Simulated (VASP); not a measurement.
Crystal: ErTe.

```
CELL_PARAMETERS angstrom
3.66704 0.00000 0.00000
0.00000 3.66704 0.00000
0.00000 0.00000 3.66704
ATOMIC_POSITIONS crystal
Er 0.00000 0.00000 0.00000
Te 0.50000 0.50000 0.50000
```

The cell comes from a database or a generator and needn't be the stable form of this composition.

Base run:

```yaml
Program: VASP 6.6.1
Functional: r2SCAN
Potentials_or_basis: VASP PAW PBE potentials, release 64 (Er, Te)
Cutoff: 520 eV
k_mesh: 5 × 5 × 5
Occupations: gaussian, width 0.05 eV
Spin: collinear spin, ferromagnetic start
Starting_moments: "[3.0, 0.0] μB"
Hubbard_terms: Er f U = 2 eV
```

Its results: pressure 9.1 GPa; site moments Er +2.43; Te +0.01 μB.

Q: The run is repeated on the same cell with these changes: further incar settings from ALGO = Normal; EDIFF = 1e-06; NBANDS = 25 to ALGO = Normal; EDIFF = 1e-07; NBANDS = 25; fixed moment from none to 0 μB. What comes out?

A: Pressure 11.4 GPa; site moments Er -0.23; Te -0.00 μB.

Caveats: the magnetic or orbital state may not be the lowest; the PAW data sets were made with another functional, which shifts forces and pressure a little; the moment is held away from its start (some runs); the total moment is fixed, so each spin has its own Fermi level (some runs).

Cost: of two timed runs behind this (r2SCAN+U single point; inputs of 2 atoms), the shorter needed 5.2 min of wall time and the longer 5.7 min, on one MPI rank of AMD EPYC 7R43 (Zen 3). Launch command: `mpirun -np 1 vasp_std > vasp.out`. The hosts were shared with other jobs, which can slow a run.
